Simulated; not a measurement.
Cd2TeSe, ordered on the wurtzite lattice with 4 atoms a cell was relaxed with r2SCAN, strained in 2 ways (changes of length per length), its atoms relaxed again with r2SCAN, and run with r2SCAN in a plane-wave code. (Calculated; spin-unpolarised; the phase may be known or hypothetical.)

Epitaxial -0.69 % in the xy plane, free normal strain +0.55 %. Input:
```yaml
crystal:
  lattice:
    - [4.4579915879, 0.0, 0.0]
    - [-2.2289957939, 3.860733965, 0.0]
    - [0.0, 0.0, 7.3816115882]
  atoms:
    - { symbol: Se, position: [0.6666666667, 0.3333333333, 0.001726899] }
    - { symbol: Te, position: [0.3333333333, 0.6666666667, 0.495363994] }
    - { symbol: Cd, position: [0.6666666667, 0.3333333333, 0.642237532] }
    - { symbol: Cd, position: [0.3333333333, 0.6666666667, 0.1106715752] }
kpoints:
  mp_grid: { grid: [6, 6, 4] }
  band_path:
    path:
      - [0.0, 0.0, 0.0]
      - [0.5, 0.0, 0.0]
      - [0.3333333333, 0.3333333333, 0.0]
      - [0.0, 0.0, 0.5]
      - [0.5, 0.0, 0.5]
      - [0.3333333333, 0.3333333333, 0.5]
    npoints: 1
hamiltonian:
  xc: r2scan
scf:
  occupations: { method: fixed }
  n_extra_bands: 5
output:
  forces: true
  stress: true
  eigenvalues: true
```

Main results, then levels in eV from the Fermi energy at the points of the path (names of the unstrained zone, bands numbered from 0):
```
Crystal: 4 atoms, lattice volume = 127.046 Å³
Basis set: ecut = 500 eV, 3237 PW (Γ)
Symmetry: 6 space group operations
Space group: P3m1 (ITA 156)
k-points: 24 of 144 (time reversal used)
Free energy (F): -29011.886570 eV
Fermi energy:    7.148275 eV
--- Forces (eV/Å), atoms counted from 1 ---
  atom   1  Se      0.00000      0.00000      0.00022
  atom   2  Te      0.00000      0.00000    -0.00008
  atom   3  Cd      0.00000      0.00000    -0.00161
  atom   4  Cd      0.00000      0.00000      0.00142
--- Stress (GPa, compression-positive) ---
        0.492562       0.000000       0.000000
        0.000000       0.492562       0.000000
        0.000000       0.000000      -0.026369
  P = ⅓ Tr σ = 0.3196 GPa (3.196 kbar)
```
```tsv
point	band_32	band_33	band_34	band_35	band_36	band_37	band_38
Γ	-1.199	-0.416	0.000	0.000	0.647	2.480	5.444
M	-2.904	-2.162	-1.622	-0.853	2.835	3.153	4.393
K	-3.266	-2.281	-2.008	-1.909	3.728	4.279	4.632
A	-1.091	-1.091	-0.146	-0.146	1.904	2.990	5.116
L	-1.941	-1.842	-1.490	-1.163	2.486	2.830	4.371
H	-2.891	-2.431	-1.611	-1.225	3.247	3.532	4.986
```

r2SCAN gives a direct gap of 0.65 eV at Γ. The mean pressure at these positions is +0.32 GPa, compression counted positive.

Biaxial -2.72 % in x and y, z held. These blocks change:
```yaml
crystal:
  lattice:
    - [4.3668655892, 0.0, 0.0]
    - [-2.1834327946, 3.7818165352, 0.0]
    - [0.0, 0.0, 7.3410887782]
  atoms:
    - { symbol: Se, position: [0.6666666667, 0.3333333333, 0.0006757506] }
    - { symbol: Te, position: [0.3333333333, 0.6666666667, 0.4927895852] }
    - { symbol: Cd, position: [0.6666666667, 0.3333333333, 0.6444226299] }
    - { symbol: Cd, position: [0.3333333333, 0.6666666667, 0.1121120345] }
output:
  forces: true
  stress: true
  eigenvalues: true
  write_density: true
  write_potential: true
  elf: true
  volumetric_format: npy
```

```
Crystal: 4 atoms, lattice volume = 121.236 Å³
Basis set: ecut = 500 eV, 3057 PW (Γ)
Symmetry: 6 space group operations
Space group: P3m1 (ITA 156)
k-points: 24 of 144 (time reversal used)
Free energy (F): -29011.827441 eV
Fermi energy:    7.877050 eV
--- Forces (eV/Å), atoms counted from 1 ---
  atom   1  Se      0.00000      0.00000    -0.00156
  atom   2  Te      0.00000      0.00000      0.00478
  atom   3  Cd      0.00000      0.00000      0.00035
  atom   4  Cd      0.00000      0.00000    -0.00361
--- Stress (GPa, compression-positive) ---
        3.046038       0.000000       0.000000
        0.000000       3.046038       0.000000
        0.000000       0.000000       1.978890
  P = ⅓ Tr σ = 2.6903 GPa (26.903 kbar)
```
```tsv
point	band_32	band_33	band_34	band_35	band_36	band_37	band_38
Γ	-1.304	-0.544	0.000	0.000	0.680	2.626	5.432
M	-3.195	-2.353	-1.836	-0.928	2.836	3.142	4.258
K	-3.561	-2.538	-2.225	-2.102	3.484	4.412	4.678
A	-1.193	-1.193	-0.155	-0.155	1.948	3.159	5.074
L	-2.127	-2.091	-1.699	-1.254	2.378	2.777	4.284
H	-3.173	-2.650	-1.844	-1.417	3.160	3.490	4.822
```

The r2SCAN gap is direct at Γ: 0.68 eV. The mean pressure at these positions is +2.69 GPa, compression counted positive.

Spin-orbit coupling is left out, which matters wherever the heavy atoms make up the band edges.

Of two timed runs behind this (r2SCAN single point; inputs of 4 atoms), the shorter took 10 s of wall time and the longer 11 s, on 4 threads (processor not recorded). Launch command: `dft run input.yaml --threads 4 --pin off --max-ram 3686MiB --backend cpu --events-out ev --progress --plain --runs-dir out`. The program was a development build.
